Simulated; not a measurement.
NaNbO3 in the cubic perovskite structure was relaxed with 4 functionals, cell and atoms free, the symmetry of the start kept (meshes: PBE 6×6×6, r2SCAN 6×6×6, PBEsol 6×6×6, LDA 6×6×6). All values are calculated for a non-magnetic cell, which may be hypothetical.

The r2SCAN result:
```cif
data_structure
_symmetry_space_group_name_H-M 'P 1'
_symmetry_Int_Tables_number 1
_cell_length_a 3.9484
_cell_length_b 3.9484
_cell_length_c 3.9484
_cell_angle_alpha 90.000
_cell_angle_beta 90.000
_cell_angle_gamma 90.000
_cell_volume 61.55
loop_
_atom_site_label
_atom_site_type_symbol
_atom_site_fract_x
_atom_site_fract_y
_atom_site_fract_z
_atom_site_occupancy
Na1 Na 0.00000 0.00000 0.00000 1
Nb1 Nb 0.50000 0.50000 0.50000 1
O1 O 0.50000 0.50000 0.00000 1
O2 O 0.50000 0.00000 0.50000 1
O3 O 0.00000 0.50000 0.50000 1
```

Space group Pm-3m (No. 221), cubic; conventional cell a = 3.948 Å, 12.31 Å³ an atom. Na has 12 O at 2.79 Å; Nb has 6 O at 1.97 Å; O has 2 Nb at 1.97 Å and 4 Na at 2.79 Å.

(1) How does the cell change with PBEsol?

(2) What lattice does PBE give?

(3) Held at the r2SCAN cell, what mean stress do LDA and PBE find, and does its sign point to their own minimum?

Results:

(1) a = 3.944 Å; the volume differs by -0.3 % from r2SCAN's. Na is surrounded by 12 O at 2.79 Å; Nb is surrounded by 6 O at 1.97 Å; O is surrounded by 2 Nb at 1.97 Å and 4 Na at 2.79 Å.

(2) a = 3.976 Å; the volume differs by +2.1 % from r2SCAN's. Around Na lie 12 O at 2.81 Å; around Nb lie 6 O at 1.99 Å; around O lie 2 Nb at 1.99 Å and 4 Na at 2.81 Å.

(3) Yes. LDA -5.04 GPa, and its relaxed volume is -2.5 % from r2SCAN's; PBE +4.00 GPa, and its relaxed volume is +2.1 % from r2SCAN's. Compression counts positive, so a positive stress asks for a larger cell.
